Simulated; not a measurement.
This guess for AlP is about to be relaxed.

```xyz
8
Lattice="3.6195 0.0000 0.0000 -1.8098 3.1346 0.0000 0.0000 0.0000 15.4750" Properties=species:S:1:pos:R:3 pbc="T T T"
Al    0.0000    2.0897    1.0702
Al    0.0000    2.0897    3.5173
Al    1.8098    1.0449   11.2548
Al    1.8098    1.0449    8.8078
P     1.8098    1.0449    0.0000
P     0.0000    0.0000    4.5875
P     0.0000    0.0000   12.3250
P     0.0000    2.0897    7.7375
```

Level of theory: DFT PBE+D3(BJ), scalar-relativistic, plane waves, PAW. Cutoff 420 eV, Gaussian smearing, Γ-centred meshes. Cell and atoms relax first on a coarse mesh and then on a converged one. In between, the cell is made exact in the group found at 0.06 Å. The steps can't lower the symmetry of their start. No spin polarisation.

A guess keeps its type if space group and coordination stay and the shape of the cell changes little (axis ratios within about 15 %, angles within 6°); the volume may change.

Problem. Does it keep its structure type, or change into something else?

Solution. It doesn't keep its type. The symmetry stays P6_3mc (No. 186). The volume per atom shrinks by 15.6 %, from 21.9 to 18.5 Å³. The shortest distance goes from 2.35 Å (Al–P) to 2.32 Å (Al–P). The ratio c/a of the conventional cell changes by a factor of 0.78. Counting neighbours within 15 % of an atom's shortest distance, the start has Al 4, P 3 and the end Al 3/4, P 3/4. In detail, at the end Al on its first site has 3 P at 2.34 Å, 3 P at 2.85 Å and 1 Al at 2.92 Å; Al on its second site has 4 P at 2.32–2.39 Å and 1 Al at 2.92 Å; P on its first site is surrounded by 4 Al at 2.32–2.34 Å; 1 more site not described.

```cif
data_structure
_symmetry_space_group_name_H-M 'P6_3mc'
_symmetry_Int_Tables_number 186
_cell_length_a 3.7228
_cell_length_b 3.7228
_cell_length_c 12.3511
_cell_angle_alpha 90.000
_cell_angle_beta 90.000
_cell_angle_gamma 120.000
_cell_volume 148.24
loop_
_atom_site_label
_atom_site_type_symbol
_atom_site_symmetry_multiplicity
_atom_site_Wyckoff_symbol
_atom_site_fract_x
_atom_site_fract_y
_atom_site_fract_z
_atom_site_occupancy
Al1 Al 2 b 0.33333 0.66667 0.07006 1
Al2 Al 2 b 0.33333 0.66667 0.30633 1
P1 P 2 b 0.66667 0.33333 0.99440 1
P2 P 2 a 0.00000 0.00000 0.22211 1
```

The last run used a 12×12×4 mesh (in the run's order of axes) for its 8-atom cell and Gaussian smearing of 0.02 eV. Symmetry constrained the relaxation, so the result can be a saddle point.

In counts of neighbours, a slash parts the counts of unlike sites.

Wall-clock times with 8 atoms in the input, where recorded: PBE+D3(BJ) single point, 2.4 s; PBE+D3(BJ) cell relaxation (3 runs), 13 to 81 s each. They ran on one thread of Arm Neoverse V2. Launch command: `dft run input.yaml --threads 1 --pin off --max-ram 2048MiB --backend cpu --events-out ev --progress --plain --runs-dir out`. This isn't a like-for-like benchmark. The hosts were shared with other jobs. The program was a development build.
